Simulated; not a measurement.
## Stability checks on a candidate for Cd₂HgS₃

The cell was found from a structure generator's guess, not taken from experiment.

The calculation used an electronic-structure code, DFT PBE, scalar-relativistic, plane waves, PAW. The final run on the 6-atom cell used 420 eV, a Γ-centred 8×8×4 mesh, 0.02 eV smearing and no spin polarisation.

```cif
data_structure
_symmetry_space_group_name_H-M 'C2'
_symmetry_Int_Tables_number 5
_cell_length_a 7.2464
_cell_length_b 4.1107
_cell_length_c 9.7553
_cell_angle_alpha 90.000
_cell_angle_beta 96.532
_cell_angle_gamma 90.000
_cell_volume 288.70
loop_
_atom_site_label
_atom_site_type_symbol
_atom_site_symmetry_multiplicity
_atom_site_Wyckoff_symbol
_atom_site_fract_x
_atom_site_fract_y
_atom_site_fract_z
_atom_site_occupancy
Cd1 Cd 4 c 0.79663 0.79774 0.16317 1
Hg1 Hg 2 b 0.00000 0.30800 0.50000 1
S1 S 2 a 0.00000 0.51600 0.00000 1
S2 S 4 c 0.74908 0.79026 0.68154 1
```

The zero of energy is the elements' standard structures at the same level; no fitted shifts are applied. The references include crystalline Hg.

Q: These tests were run: energy against the elements; random kick, then relaxation without symmetry; phonons on a 2×2×1 q mesh; elastic tensor. What do they show?

A:

```tsv
test	result
energy against the elements	−0.419 eV/atom
random kick, then relaxation without symmetry	returns
phonons on a 2×2×1 q mesh	no imaginary mode on the mesh, but the interpolation dips to 18i cm⁻¹ between its points
elastic tensor	least eigenvalue 14 GPa
```

It fails none of these tests outright. Other phases of the system weren't compared here, so this isn't yet thermodynamic stability. Undecided within the accuracy: phonons on a 2×2×1 q mesh.

Spin–orbit coupling, which can matter for Hg, is left out. The reference form of S is held partly by dispersion forces, which this level lacks. The kick test ran on a coarse mesh. The run for the phonons used an 8×8×4 k mesh. The run for the elastic tensor used an 8×8×4 k mesh.

Wall times, where recorded: PBE single point (6 atoms), 1.8 s; PBE cell relaxation (6 atoms), 12 s; PBE phonon run, 9.9 min; PBE elastic-constant run (6 atoms), 13 min. They ran on 4 threads of Intel Xeon 6975P-C (Granite Rapids). Launch command: `dft run input.yaml --threads 4 --pin off --max-ram 8192MiB --backend cpu --events-out ev --progress --plain --runs-dir out`. The times give a sense of scale, and aren't a controlled comparison. The hosts were shared, so the times are rough. The program was a development build.
